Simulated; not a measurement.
**SCF questions for Sb2Au**

We look at Sb2Au: a small cell with a point defect and displaced atoms (not relaxed), with 3 atoms per cell.

```xyz
3
Lattice="-0.0028 3.2576 3.2338 3.2677 -0.0135 3.2445 3.2488 3.2494 0.0054" Properties=species:S:1:pos:R:3 pbc="T T T"
Sb    3.4754    6.4725    3.4960
Au    1.5524    1.6514    1.6746
Sb    4.5677    4.5293    4.7137
```

Atoms are numbered from 1 in the order listed.

Level of theory: DFT, PBE, PAW, plane waves, scalar-relativistic in a development build ahead of 0.2.0.

- Plane-wave cutoff: 420 eV
- k-point mesh: 7×7×7 (Γ-centred)
- Occupations: Fermi–Dirac smearing, 0.1 eV
- Valence electrons: 49
- Spin: off

The starting density is a sum of atomic densities corrected by a trained network, so it is already close to self-consistency.

Default run: converged in 7 iterations, with no gap on the k-mesh. The search for lower states is off, and runs that name a mixer don't switch to direct minimisation.

(1) Change to cold smearing, width 0.5 eV (limit 50 iterations). Does it converge, and to what?

(2) Outcome with Fermi–Dirac width 0.0005 eV, no switch to direct minimisation (limit 50 iterations)?

(3) Change to fixed occupations (limit 50 iterations). Does it converge, and to what?

(4) Outcome with density-residual threshold 1e-11 eV?

(5) What happens with one k-point (Gamma), no switch to direct minimisation (limit 50 iterations)?

Answers

(1) Converged in 7 iterations: free energy shifted by +5.4 meV/atom, zero-width estimate shifted by -0.6 meV/atom, forces change by up to 0.029 eV/Å, pressure 27.6 GPa against 27.7.

(2) Converged in 9 iterations: free energy shifted by +12.5 meV/atom, zero-width estimate shifted by +1.8 meV/atom, forces change by up to 0.062 eV/Å.

(3) Input refused. inconsistent input (scf.occupations.method, magnetization): a σ = 0 step fill (method: fixed, or a smearing width below the step floor) cannot realise an odd electron count (49) without a locked total moment — the per-k integer fill puts the same N_el/2 bands in each spin channel; [...]

(4) Converged in 11 iterations: the same free energy.

(5) Converged in 15 iterations: free energy shifted by +3561 meV/atom, forces change by up to 6.341 eV/Å, pressure 66.0 GPa against 27.7.

Cost: 5 of the runs behind this (inputs of 3 atoms) took 2.3 to 41 s of wall time each (median 29 s), on 2 threads of Intel Xeon at 2.5 GHz (Skylake/Cascade Lake). Launch command: `dft run input.yaml --threads 2 --pin off --max-ram 5120MiB --backend cpu --events-out ev --progress --plain --runs-dir out`. The hosts were shared with other jobs.
